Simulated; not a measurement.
# Structure relaxation of Ti2Tl

The calculation used an electronic-structure code, DFT PBE, scalar-relativistic, plane waves, PAW. Cutoff 420 eV, Γ-centred k mesh, Gaussian smearing, no spin polarisation in the final step.

Ti2Tl was placed on the sites of a reported Hg2Rh cell (P4/mmm, No. 123), with Tl in place of Rh, Ti in place of Hg, at a guessed volume.

```yaml
crystal:
  lattice:
    - [4.42654, 0.00000, 0.00000]
    - [0.00000, 4.42654, 0.00000]
    - [0.00000, 0.00000, 2.91601]
  atoms:
    - { symbol: Ti, position: [0.00000, 0.50000, 0.50000] }
    - { symbol: Ti, position: [0.50000, 0.00000, 0.50000] }
    - { symbol: Tl, position: [0.00000, 0.00000, 0.00000] }
```

Cell and atoms relax at zero pressure; the relaxation can't lower the symmetry of the start. After a coarse first stage the cell is made exact in the group found at 0.06 Å.

The zero of energy is the elements' standard structures at the same level; no fitted shifts are applied.

Task: Which crystal results?

Result: It keeps P4/mmm (No. 123), but not the shape of the type it started on. Conventional cell: a = 3.853 Å, c = 4.440 Å. Around Ti lie 4 Ti at 2.72 Å and 4 Tl at 2.94 Å; around Tl lie 8 Ti at 2.94 Å.

```xyz
3
Lattice="3.8530 0.0000 0.0000 0.0000 3.8530 0.0000 0.0000 0.0000 4.4403" Properties=species:S:1:pos:R:3 pbc="T T T"
Ti    0.0000    1.9265    2.2201
Ti    1.9265    0.0000    2.2201
Tl    0.0000    0.0000    0.0000
```

Task: What are its volume, energy, density and gap?

Result: The volume per atom is 21.97 Å³. The density is 7.56 g/cm³, the energy over the elements is 0.54 eV/atom and the gap on the 12×12×12 mesh is 0 eV (a metal).

The final run used a 12×12×12 mesh on its 3-atom cell and 0.10 eV smearing. The k mesh leaves about 4 meV/atom of noise in metals. Spin–orbit coupling is left out. A structure relaxed within its symmetry needn't be a true minimum. The steps took about 2.6 core-minutes in all.